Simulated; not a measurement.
# Re/AlN/Al: current against voltage

Wanted: I(V) for Re/AlN/Al. The lower electrode is Re hcp(0001), the upper one Al fcc(111); the barrier is AlN rock salt(111) (Al and Al faces). In the first transport cell, after relaxation, the nearest pair of electrode and barrier is Re–Al at 2.73 Å, at a slant, at the lower face and Al–Al at 2.78 Å, at a slant, at the upper one. All share a net of side 2.77 Å, which strains the lower electrode by +0.0 %, the upper one by -3.0 % and the barrier by -3.8 %, against typed lattice constants near PBE's. The first steps treat the bulk electrodes alone.

Method: PBE DFT, plane waves, PAW files, in the first sound run; inputs show where later runs differ.

**1. The starting structure**

The structure is hexagonal, space group P6_3/mmc (No. 194). The conventional cell has a = 2.770 Å, b = 2.770 Å, c = 4.480 Å, α = 90.00°, β = 90.00°, γ = 120.00°. Re has 12 Re at 2.75 to 2.77 Å nearest.

**2. The strained electrode, 2 atoms, electrode Re hcp(0001)**

The electrode is held to the junction's net and relaxed along the normal; its spacing is used for the ideal lead layers.

The input, input.yaml:

```yaml
crystal:
  lattice:
    - [2.77, 0.0, 0.0]
    - [-1.385, 2.3988903685, 0.0]
    - [0.0, 0.0, 4.48]
  atoms:
    - { symbol: Re, position: [0.0, 0.0, 0.0] }
    - { symbol: Re, position: [0.3333333333, 0.6666666667, 0.5] }
kpoints:
  mp_grid: { grid: [18, 18, 7] }
scf:
  occupations: { method: fermi_dirac, width: 0.1 }
  max_iter: 150
hamiltonian:
  xc: pbe
relax:
  f_tol: 0.01
  max_steps: 40
  cell: { fix: [a, b, angles] }
```

Launch:

```sh
> dft run input.yaml --threads 4 --pin off --max-ram 16384MiB --backend cpu --events-out ev --progress --plain --runs-dir out
```

Numbers of over 12 decimals in the logs are rounded to 6 here.

What it wrote:

```text
Engine: dft, aarch64-unknown-linux-gnu
Pseudopotentials: kind: paw
Pseudopotential: Re, paw, valence charge 15, recommended cutoff 420 eV (normal), Re.paw
Functional definition: PBE
  parameter kappa = 0.804
  parameter beta = 0.066725
  exchange = pbe_x(kappa = kappa, mu = beta*pi^2/3)
  correlation = pbe_c(beta = beta)
Crystal: 2 atoms, lattice volume = 29.769 Å³
Basis set: ecut = 420 eV, 579 PW (Γ), exchange–correlation on 40×40×60 points (8 copies of the dense FFT grid, shifted against one another)
Bands: 19, of which v1, the nominal top of the filled ones, is band 15 counted from 1 (14 counted from 0)
Symmetry: 24 space group operations
Space group: P63/mmc (ITA 194), of the structure as read, at distance tolerance 3.1e-5 Å
k-points: 148 of 2268
Non-local potential: Re, projectors of the file, l = 0: 3, l = 1: 2, l = 2: 2, l = 3: 1
PAW form: soft (Blöchl's): semilocal exchange-correlation on the pseudo side does not see the compensation charge
PAW one-centre angular grid: Re, 590 points (default); XC on 64 Gauss nodes
Initial density: superposition of atomic densities (neutral atoms: chi_scale 0, normalization atom), corrected by the library's trained network
Initial wavefunctions: pseudopotential atomic-orbital guess
Functional: x = pbe(κ = 0.804, μ = 0.219515), c = pbe(β = 0.066725)
SCF iter   1: F=—  HF=-21736.176800 eV  |F-HF|=—  |Δ(HF+E_count)|=         —  Δρ=7.70e-3  dr2=5.97e-3  ethr=1.77e-3  ⟨swp⟩=5.1  Hψ=12455  notcnv=0
preconditioner: auto → none  [metal: Δε(μ)=0.006 eV  Ē_g=6.017 eV  σ=0.100 eV  W_gap=0.02  n_scr=8 (ndim 8)  ℏωp=25.5 eV  f_vac=0.000  D(μ)=1.56/eV (n_scr^D=22)  sad-step TF]
SCF iter   2: F=—  HF=-21736.179472 eV  |F-HF|=—  |Δ(HF+E_count)|=   2.67e-3  Δρ=4.61e-3  dr2=2.25e-3  ethr=1.99e-5  ⟨swp⟩=1.5  Hψ=4338  notcnv=0
SCF iter   3: F=—  HF=-21736.180614 eV  |F-HF|=—  |Δ(HF+E_count)|=   1.14e-3  Δρ=2.43e-4  dr2=5.83e-6  ethr=7.51e-6  ⟨swp⟩=2.3  Hψ=3749  notcnv=0
SCF iter   4: F=—  HF=-21736.180648 eV  |F-HF|=—  |Δ(HF+E_count)|=   3.36e-5  Δρ=5.53e-5  dr2=4.75e-7  ethr=1.94e-8  ⟨swp⟩=2.0  Hψ=4720  notcnv=0
iter 5 did not close the SCF: its close was put off for the readings that it lacked (scf_convergence_deferred on its scf_iter line)
SCF iter   5: F=-21736.180648 eV  HF=-21736.180648 eV  |F-HF|=4.71e-9  |Δ(HF+E_count)|=   5.63e-8  Δρ=1.04e-5  dr2=1.74e-8  ethr=1.58e-9  ⟨swp⟩=3.0  Hψ=5244  notcnv=0
SCF iter   6: F=-21736.180648 eV  HF=-21736.180648 eV  |F-HF|=4.37e-11  |Δ(HF+E_count)|=  8.73e-10  Δρ=2.99e-6  dr2=7.65e-10  ethr=5.79e-11  ⟨swp⟩=2.0  Hψ=9247  notcnv=0
SCF 1 converged in 6 iterations: F = -21736.180648 eV  dr2 = 7.65e-10
  greatest PAW one-centre occupation: 1.000 electrons in one spin orbital (limit 2), on the Re atom at site 1 (counted from 0), in its partial waves of l = 0
relax step   1: F+E_penalty+E_count = -21736.18064752 eV  Δ(F+E_penalty+E_count) = +0.000e0 eV  max|allowed force component| = 7.401e-17 eV/Å  Δτ_max = 0.0000 Å  P = +1.750 GPa  Ω = 29.769 Å³  fix = [a, b, alpha, beta, gamma]  reactions: a +2.103, b +2.103 GPa  (6 SCF iters, dr2 threshold 1.00e-7 eV, accepted)
Crystal: 2 atoms, lattice volume = 29.900 Å³
Initial density: handed on by an earlier stage of this run
Initial wavefunctions: those handed on with the density
iter 1 solved again at ethr=2.77e-7 eV; its pass at ethr=3.10e-3 eV (dr2=8.31e-5 eV) is discarded
SCF iter   1: F=—  HF=-21736.180188 eV  |F-HF|=—  |Δ(HF+E_count)|=         —  Δρ=7.93e-4  dr2=1.39e-4  ethr=2.77e-7  ⟨swp⟩=2.8  Hψ=15192  notcnv=0
preconditioner: auto → none  [metal: Δε(μ)=0.018 eV  Ē_g=5.995 eV  σ=0.100 eV  W_gap=0.05  n_scr=8 (ndim 8)  ℏωp=25.4 eV  f_vac=0.000  D(μ)=1.56/eV (n_scr^D=22)]
SCF iter   2: F=—  HF=-21736.180168 eV  |F-HF|=—  |Δ(HF+E_count)|=   2.00e-5  Δρ=2.44e-4  dr2=7.37e-6  ethr=2.77e-7  ⟨swp⟩=2.4  Hψ=4409  notcnv=0
SCF iter   3: F=—  HF=-21736.180167 eV  |F-HF|=—  |Δ(HF+E_count)|=   9.36e-7  Δρ=6.91e-5  dr2=3.75e-7  ethr=2.46e-8  ⟨swp⟩=2.2  Hψ=3453  notcnv=0
iter 4 did not close the SCF: its close was put off for the readings that it lacked (scf_convergence_deferred on its scf_iter line)
SCF iter   4: F=-21736.180167 eV  HF=-21736.180167 eV  |F-HF|=8.62e-10  |Δ(HF+E_count)|=   1.03e-7  Δρ=2.88e-6  dr2=1.74e-9  ethr=1.25e-9  ⟨swp⟩=1.2  Hψ=2913  notcnv=0
iter 5 did not close the SCF: its close was put off for the readings that it lacked (scf_convergence_deferred on its scf_iter line)
SCF iter   5: F=-21736.180167 eV  HF=-21736.180167 eV  |F-HF|=1.82e-11  |Δ(HF+E_count)|=  8.99e-10  Δρ=4.90e-7  dr2=3.30e-11  ethr=5.81e-12  ⟨swp⟩=2.4  Hψ=5041  notcnv=0
SCF iter   6: F=-21736.180167 eV  HF=-21736.180167 eV  |F-HF|=7.28e-12  |Δ(HF+E_count)|=  1.09e-11  Δρ=1.17e-7  dr2=1.07e-12  ethr=1.00e-12  ⟨swp⟩=1.0  Hψ=6216  notcnv=0
SCF 2 converged in 6 iterations: F = -21736.180167 eV  dr2 = 1.07e-12
relax step   2: F+E_penalty+E_count = -21736.18016723 eV  Δ(F+E_penalty+E_count) = +4.803e-4 eV  max|allowed force component| = 8.558e-17 eV/Å  Δτ_max = 0.0000 Å  P = +0.141 GPa  Ω = 29.900 Å³  energy of the carried Pulay correction = -1.372e-4 eV  fix = [a, b, alpha, beta, gamma]  (6 SCF iters, dr2 threshold 2.00e-7 eV, rejected (line search))
Crystal: 2 atoms, lattice volume = 29.816 Å³
iter 1 solved again at ethr=1.08e-7 eV; its pass at ethr=3.10e-3 eV (dr2=3.25e-5 eV) is discarded
SCF iter   1: F=—  HF=-21736.180738 eV  |F-HF|=—  |Δ(HF+E_count)|=         —  Δρ=5.07e-4  dr2=5.68e-5  ethr=1.08e-7  ⟨swp⟩=2.9  Hψ=15073  notcnv=0
preconditioner: auto → none  [metal: Δε(μ)=0.015 eV  Ē_g=6.015 eV  σ=0.100 eV  W_gap=0.04  n_scr=8 (ndim 8)  ℏωp=25.4 eV  f_vac=0.000  D(μ)=1.56/eV (n_scr^D=22)]
SCF iter   2: F=—  HF=-21736.180750 eV  |F-HF|=—  |Δ(HF+E_count)|=   1.25e-5  Δρ=1.58e-4  dr2=3.05e-6  ethr=1.08e-7  ⟨swp⟩=2.4  Hψ=4445  notcnv=0
SCF iter   3: F=—  HF=-21736.180749 eV  |F-HF|=—  |Δ(HF+E_count)|=   7.47e-7  Δρ=4.43e-5  dr2=1.53e-7  ethr=1.02e-8  ⟨swp⟩=2.2  Hψ=3486  notcnv=0
SCF iter   4: F=—  HF=-21736.180749 eV  |F-HF|=—  |Δ(HF+E_count)|=   4.18e-8  Δρ=1.55e-6  dr2=4.47e-10  ethr=5.10e-10  ⟨swp⟩=1.2  Hψ=2877  notcnv=0
iter 5 did not close the SCF: its close was put off for the readings that it lacked (scf_convergence_deferred on its scf_iter line)
SCF iter   5: F=-21736.180749 eV  HF=-21736.180749 eV  |F-HF|=3.64e-12  |Δ(HF+E_count)|=  1.96e-10  Δρ=2.76e-7  dr2=1.01e-11  ethr=1.49e-12  ⟨swp⟩=2.4  Hψ=5033  notcnv=0
SCF iter   6: F=-21736.180749 eV  HF=-21736.180749 eV  |F-HF|=3.64e-12  |Δ(HF+E_count)|=  3.64e-12  Δρ=6.55e-8  dr2=3.70e-13  ethr=1.00e-12  ⟨swp⟩=4.0  Hψ=11780  notcnv=0
SCF 3 converged in 6 iterations: F = -21736.180749 eV  dr2 = 3.70e-13
relax step   3: F+E_penalty+E_count = -21736.18074929 eV  Δ(F+E_penalty+E_count) = -1.018e-4 eV  max|allowed force component| = 1.295e-16 eV/Å  Δτ_max = 0.0000 Å  P = +1.168 GPa  Ω = 29.816 Å³  energy of the carried Pulay correction = -4.921e-5 eV  fix = [a, b, alpha, beta, gamma]  reactions: a +1.757, b +1.757 GPa  (6 SCF iters, accepted)
Initial wavefunctions: pseudopotential atomic-orbital guess (no wavefunctions were taken with the density)
iter 1 solved again at ethr=1.51e-8 eV; its pass at ethr=3.10e-3 eV (dr2=4.53e-6 eV) is discarded
SCF iter   1: F=—  HF=-21736.180770 eV  |F-HF|=—  |Δ(HF+E_count)|=         —  Δρ=8.16e-6  dr2=2.74e-9  ethr=1.51e-8  ⟨swp⟩=3.6  Hψ=20050  notcnv=0
preconditioner: auto → none  [metal: Δε(μ)=0.014 eV  Ē_g=6.015 eV  σ=0.100 eV  W_gap=0.04  n_scr=8 (ndim 8)  ℏωp=25.4 eV  f_vac=0.000  D(μ)=1.56/eV (n_scr^D=22)]
SCF iter   2: F=—  HF=-21736.180802 eV  |F-HF|=—  |Δ(HF+E_count)|=   3.19e-5  Δρ=4.08e-6  dr2=6.10e-10  ethr=9.15e-12  ⟨swp⟩=2.5  Hψ=5199  notcnv=0
SCF iter   3: F=—  HF=-21736.180802 eV  |F-HF|=—  |Δ(HF+E_count)|=  3.13e-10  Δρ=5.70e-7  dr2=3.31e-11  ethr=2.03e-12  ⟨swp⟩=2.0  Hψ=4963  notcnv=0
iter 4 did not close the SCF: its close was put off for the readings that it lacked (scf_convergence_deferred on its scf_iter line)
SCF iter   4: F=-21736.180802 eV  HF=-21736.180802 eV  |F-HF|=7.28e-12  |Δ(HF+E_count)|=  1.09e-11  Δρ=1.37e-7  dr2=1.90e-12  ethr=1.00e-12  ⟨swp⟩=1.0  Hψ=2812  notcnv=0
iter 5 did not close the SCF: its close was put off for the readings that it lacked (scf_convergence_deferred on its scf_iter line)
SCF iter   5: F=-21736.180802 eV  HF=-21736.180802 eV  |F-HF|=1.82e-11  |Δ(HF+E_count)|=  7.28e-12  Δρ=2.47e-8  dr2=6.88e-14  ethr=1.00e-12  ⟨swp⟩=1.0  Hψ=2812  notcnv=0
iter 6 did not close the SCF: its close was put off for the readings that it lacked (scf_convergence_deferred on its scf_iter line)
SCF iter   6: F=-21736.180802 eV  HF=-21736.180802 eV  |F-HF|=7.28e-12  |Δ(HF+E_count)|=  7.28e-12  Δρ=6.82e-9  dr2=6.00e-15  ethr=1.00e-12  ⟨swp⟩=1.0  Hψ=2812  notcnv=0
iter 7 did not close the SCF: its close was put off for the readings that it lacked (scf_convergence_deferred on its scf_iter line)
SCF iter   7: F=-21736.180802 eV  HF=-21736.180802 eV  |F-HF|=3.64e-12  |Δ(HF+E_count)|=  3.64e-12  Δρ=2.58e-9  dr2=8.16e-16  ethr=1.00e-12  ⟨swp⟩=1.0  Hψ=2812  notcnv=0
SCF iter   8: F=-21736.180802 eV  HF=-21736.180802 eV  |F-HF|=2.18e-11  |Δ(HF+E_count)|=  1.46e-11  Δρ=1.73e-10  dr2=8.85e-18  ethr=1.00e-12  ⟨swp⟩=1.7  Hψ=6477  notcnv=0
SCF 4 converged in 8 iterations: F = -21736.180802 eV  dr2 = 8.85e-18
relax step   4: F+E_penalty+E_count = -21736.18080220 eV  Δ(F+E_penalty+E_count) = -5.291e-5 eV  max|allowed force component| = 1.110e-16 eV/Å  Δτ_max = 0.0000 Å  P = +1.168 GPa  Ω = 29.816 Å³  fix = [a, b, alpha, beta, gamma]  reactions: a +1.756, b +1.756 GPa  stress off target by 9.14e-3 GPa on what of the cell is left free  SCF on the basis re-selected at this cell (its energy is not comparable with the rows above)  (8 SCF iters)
basis re-selected at this cell: Δ(F+E_penalty+E_count) = -5.291e-5 eV, ΔP = -0.000 GPa vs the last step (what re-selecting the basis moved, of the pressure what is left beyond the Pulay correction that the steps carried, after the strain that the cell walked since its last selection, with what the two solves' SCF thresholds leave and, on support functions, any second-order correction that the steps lacked; it is no m [...]
SCF converged after 8 iterations
Free energy (F): -21736.180802 eV
Harris-Foulkes:  -21736.180802 eV  (|F-HF|=2.18e-11)
Internal energy: -21736.128209 eV  (E = F + TS)
E sigma→0 (E₀):  -21736.154505 eV
Entropy (-TS):   -0.052594 eV (-26.297 meV/atom)
Fermi energy:    23.631231 eV
--- Per-component energies (eV) ---
  E_band       = -153.310869
  E_kinetic    = 1081.512001
  E_local      = -1536.676083  (includes V_loc(G=0)·N_el)
  E_nonlocal   = 96.840931
  E_hartree    = 549.900726
  E_xc         = -807.844314
  E_vxc        = -608.014526  (∫ρ·V_xc dr)
  E_paw        = -17317.871474  (= ΣΔE_a)
  E_vpaw       = -286.774493  (= ΣTr[D̂ρ^β])
  E_aug_tail   = -0.000152  (compensation charges beyond the density's cutoff)
  E_ewald      = -3801.989844
  E_smearing   = -0.052594  (= −TS)
  E_closure    = 0.000000  (closes the sum)
  Σ components = -21736.180802   (vs F -21736.180802, Δ=0.00e0)
--- Forces (eV/Å), atoms counted from 1 ---
  atom   1  Re    -0.00000000     0.00000000     0.00000000
  atom   2  Re    -0.00000000    -0.00000000     0.00000000
  max |Σ_I F_I| component: 1.85e-17 eV/Å
--- Stress (GPa, compression-positive) ---
        1.756074       0.000000       0.000000
       -0.000000       1.756074       0.000000
        0.000000       0.000000      -0.009140
  P = ⅓ Tr σ = 1.1677 GPa (11.677 kbar)
--- Relaxed structure (3 steps of the walk, 2 accepted, 1 SCFs on fresh bases) ---
  F+E_penalty+E_count = -21736.18080220 eV   max|allowed force component| = 1.110e-16 eV/Å   (the final SCF, on the basis selected at the relaxed cell)
  cell:  # Å, volume = 29.8161 Å³
    - [2.770000, 0, 0.0]
    - [-1.385000, 2.398890, 0.0]
    - [0.0, 0.0, 4.487046]
  atoms:
    - { symbol: Re, position: [9.251858539620023e-18, -5.08852219630634e-17, 0.0] }
    - { symbol: Re, position: [0.333333, 0.666667, 0.500000] }
```

Run time: 3.5 s. Hardware: 4 threads of Arm Neoverse V2, shared host; peak memory 0.37 GiB; 13 s of CPU time.

Step by step:

| step | energy less that of the first step (eV) | largest force component (eV/Å) | pressure (GPa) | volume (Å³) |
| --- | --- | --- | --- | --- |
| 1 | 0.0000 | 0.0000 | 1.75 | 29.77 |
| 2 | 0.0005 | 0.0000 | 0.14 | 29.90 |
| 3 | -0.0001 | 0.0000 | 1.17 | 29.82 |
| 4* | -0.0002 | 0.0000 | 1.17 | 29.82 |

Relaxation steps marked * repeat the geometry before them on a plane-wave basis chosen anew for their cell, so energy and pressure can jump there. Relaxation step 2 was tried and not accepted.

The run keeps the 24 symmetry operations that it works with, so distortions that break them were not tested.

| conventional cell, symmetrised | before | after | change |
| --- | --- | --- | --- |
| a (Å) | 2.770 | 2.770 | +0.0 % |
| b (Å) | 2.770 | 2.770 | +0.0 % |
| c (Å) | 4.480 | 4.487 | +0.2 % |
| volume (Å³/atom) | 14.88 | 14.91 | +0.2 % |

Final coordinates:

```cif
data_structure
_symmetry_space_group_name_H-M 'P 1'
_symmetry_Int_Tables_number 1
_cell_length_a 2.7700
_cell_length_b 2.7700
_cell_length_c 4.4870
_cell_angle_alpha 90.000
_cell_angle_beta 90.000
_cell_angle_gamma 120.000
_cell_volume 29.82
loop_
_atom_site_label
_atom_site_type_symbol
_atom_site_fract_x
_atom_site_fract_y
_atom_site_fract_z
_atom_site_occupancy
Re1 Re 0.00000 0.00000 0.00000 1
Re2 Re 0.33333 0.66667 0.50000 1
```

Numbers from this step:

- free energy: -21736.1808 eV
- Fermi energy: 23.63 eV
- pressure: 1.168 GPa

The cell grew by 0.2 % in volume.

(Continued in part 2 of 5.)

[Logs are printed without paths, hosts, clocks, repeated set-up lines and the standing remarks that a program may print on its own settings, such as how far it seeks lower states.]

[Hosts, paths, dates, database ids (printed as entryN), source tags and the programs' standing remarks are cut or masked in the printed files.]
